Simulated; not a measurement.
A single-point calculation of a 12-atom cell of ZrSn₃O₈ built on the cubic fluorite structure (relaxed group Cmmm) with the program, at the level PBE+SOC. Cell and atoms come from a relaxation with r2SCAN.

```yaml
crystal:
  lattice:
    - [3.6304667185, -5.0772064117, 0.0]
    - [3.6304667185, 5.0772064117, 0.0]
    - [0.0, 0.0, 3.5502181843]
  atoms:
    - { symbol: Zr, position: [0.0, 0.0, 0.0] }
    - { symbol: O, position: [0.3746876954, 0.6253123046, 0.5] }
    - { symbol: O, position: [0.1264206722, 0.8735793278, 0.5] }
    - { symbol: Sn, position: [0.5, 0.0, 0.5] }
    - { symbol: O, position: [0.873703335, 0.6236569348, 0.0] }
    - { symbol: O, position: [0.6236569348, 0.873703335, 0.0] }
    - { symbol: Sn, position: [0.0, 0.5, 0.5] }
    - { symbol: O, position: [0.3763430652, 0.126296665, 0.0] }
    - { symbol: O, position: [0.126296665, 0.3763430652, 0.0] }
    - { symbol: Sn, position: [0.5, 0.5, 0.0] }
    - { symbol: O, position: [0.8735793278, 0.1264206722, 0.5] }
    - { symbol: O, position: [0.6253123046, 0.3746876954, 0.5] }
kpoints:
  mp_grid: { grid: [4, 4, 8] }
  band_path:
    path:
      - [0.0, 0.0, 0.0]
      - [-0.5, 0.5, 0.0]
      - [-0.3778248491, 0.6221751509, 0.0]
      - [0.3778248491, 0.3778248491, 0.0]
      - [0.0, 0.0, 0.5]
      - [0.3778248491, 0.3778248491, 0.5]
      - [-0.3778248491, 0.6221751509, 0.5]
      - [-0.5, 0.5, 0.5]
      - [0.0, 0.5, 0.0]
      - [-0.010417, 0.010417, -0.5]
    npoints: 1
hamiltonian:
  xc: pbe
scf:
  occupations: { method: fermi_dirac, width: 0.02 }
  n_extra_bands: 14
magnetization:
  noncollinear: true
  spin_orbit: true
output:
  forces: true
  stress: true
  eigenvalues: true
```

Some lines of the output have been replaced by numbered gaps.
```
scf.n_extra_bands = 14 over 102 filled bands (N_el = 102.0): the run solves 116 bands
Functional definition: PBE
Crystal: 12 atoms, lattice volume = 130.880 Å³
[1]
Symmetry: 8 space group operations + 8 with time reversal
Magnetic group: BNS 65.482 (UNI 580)
k-points: 35 of 128
SCF 1 converged in 11 iterations: F = -26805.410067 eV  dr2 = 6.76e-9
NSCF: frozen V_eff on 10 k-points
Free energy (F): -26805.410067 eV
[2]
--- Forces (eV/Å), atoms counted from 1 ---
  atom   1  Zr      0.00000      0.00000      0.00000
  atom   2  O       0.00000      0.03479      0.00000
  atom   3  O       0.00000      0.17871      0.00000
  atom   4  Sn      0.00000      0.00000      0.00000
  atom   5  O       0.12582      0.10631      0.00000
  atom   6  O       0.12582    -0.10631      0.00000
  atom   7  Sn      0.00000      0.00000      0.00000
  atom   8  O     -0.12582      0.10631      0.00000
  atom   9  O     -0.12582    -0.10631      0.00000
  atom  10  Sn      0.00000      0.00000      0.00000
  atom  11  O       0.00000    -0.17871      0.00000
  atom  12  O       0.00000    -0.03479      0.00000
--- Stress (GPa, compression-positive) ---
[3]
--- Band table (eV; the first three rows and the last of 35) ---
[4]
```

The rows of the band table are 0: (0, 0, 0) = Γ, 1: (0, 0, 1/8), 2: (0, 0, 1/4), 34: (-1/2, -1/2, -1/2) = T.

Question: What stood in the gaps? They hold the Fermi energy and the band table, the stress, cutoff and plane waves at Γ.

Answer:
```
[1]
Basis set: ecut = 420 eV, 2531 PW (Γ)
[2]
Fermi energy:    12.373636 eV
[3]
        7.936158       0.000000       0.000000
        0.000000       7.878384       0.000000
        0.000000       0.000000       7.888337
  P = ⅓ Tr σ = 7.9010 GPa (79.010 kbar)
[4]
  k-point 0: bands = […, 10.8829, 10.8829, 11.4312, 11.4312, 11.4760, 11.4760, 11.7345, 11.7345, 12.9044, 12.9044, 14.7381, 14.7381, 16.0784, 16.0784, …]
  k-point 1: bands = […, 10.7352, 10.7352, 11.2555, 11.2555, 11.3185, 11.3185, 11.7173, 11.7173, 13.5101, 13.5101, 14.9977, 14.9977, 16.0070, 16.0070, …]
  k-point 2: bands = […, 10.9094, 10.9094, 10.9969, 10.9969, 11.0556, 11.0556, 11.6589, 11.6589, 14.6064, 14.6064, 15.4611, 15.4611, 15.8381, 15.8381, …]
  k-point 34: bands = […, 11.4541, 11.4541, 11.6409, 11.6409, 11.7223, 11.7223, 11.7489, 11.7489, 13.6583, 13.6583, 15.3300, 15.3300, 16.7718, 16.7718, …]
```
The trailing digits, and the zero of the energies, depend on the potentials and thresholds.

PBE+SOC gives an indirect gap of 1.07 eV, from Z to Γ; the least direct gap is 1.17 eV at Γ. The gap is the least over the mesh and the extra points. The mean pressure at these positions is +7.90 GPa, compression counted positive. The largest force is 0.18 eV/Å.

Wall time 22 s on 1 × NVIDIA H100 80GB HBM3 with 2 threads of AMD EPYC 7R13 Processor (Zen 3), on a shared host, load about 0.7 per core; peak host memory 1.3 GiB.

(Calculated; non-magnetic; the phase may be known or hypothetical.)
